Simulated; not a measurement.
# What DFT gives for SbPdS

```
Pd Sb S
1.0
     6.21584    0.01186   -0.01066
     0.01186    6.31977    0.03655
    -0.01066    0.03655    6.14040
Pd Sb S
4 4 4
Direct
  0.98740 0.99723 0.00664
  0.49900 0.00589 0.49358
  0.49082 0.51441 0.00367
  0.00029 0.50470 0.50726
  0.62919 0.62864 0.61698
  0.85768 0.36032 0.12009
  0.12437 0.87072 0.37525
  0.37933 0.11515 0.89200
  0.39565 0.36118 0.37696
  0.12690 0.63546 0.87160
  0.87469 0.12998 0.62504
  0.62157 0.87487 0.13089
```

The numbers come from plane-wave PAW DFT: PBE, no spin polarisation, 420 eV, 3×3×3 Γ-centred k points, fermi-dirac occupations (width 0.1 eV). Nothing was relaxed.

Question: Metal or insulator?

Answer: It is a metal, with about 5.9 states/eV a cell as the mean within 0.25 eV of the Fermi level, mostly Pd d (32 %), S p (29 %) and Sb p (24 %).

Question: Describe some of the short contacts.

Answer: Pd–S at 2.43 Å: least valence density 0.51 e/Å³ and ELF 0.31 there. Pd–Sb at 2.53 Å: least valence density 0.53 e/Å³ and ELF 0.42 there. Sb–S at 2.58 Å: least valence density 0.47 e/Å³ and ELF 0.52 there. These are pseudo-fields; inside the PAW spheres they differ from the all-electron ones.

Question: Is it stable against the elements?

Answer: -0.32 eV an atom against the elements' usual phases (free molecules for gases, crystals otherwise, with no correction for O₂ or N₂), so it is bound against them; other compounds may still compete. Relaxing would lower it.

Question: Is the cell too large or too small?

Answer: The pressure is 2.8 GPa (compression positive), so with the atoms held at these fractions the cell would first expand; the forces are large, so a full relaxation may end otherwise. The principal stresses 1.0, 2.9, 4.6 GPa differ, so its shape would change too.

Question: Where is the largest force?

Answer: The largest is on Sb6: 1.64 eV/Å, components (0.92, 1.33, 0.29). It makes 127° with the line to a nearest neighbour, Pd1 at 2.54 Å.

Origin: a cell with some sites substituted, so it need not be a known compound. Caveats: many states at the Fermi level without spin polarisation, so a magnetic state may lie lower; the k mesh is coarse if the cell is a metal; atoms or cell far from equilibrium.

Run time: the run behind this (12 atoms in its input) needed 7.6 s of wall time on 2 threads (processor not recorded). The program was a development build.
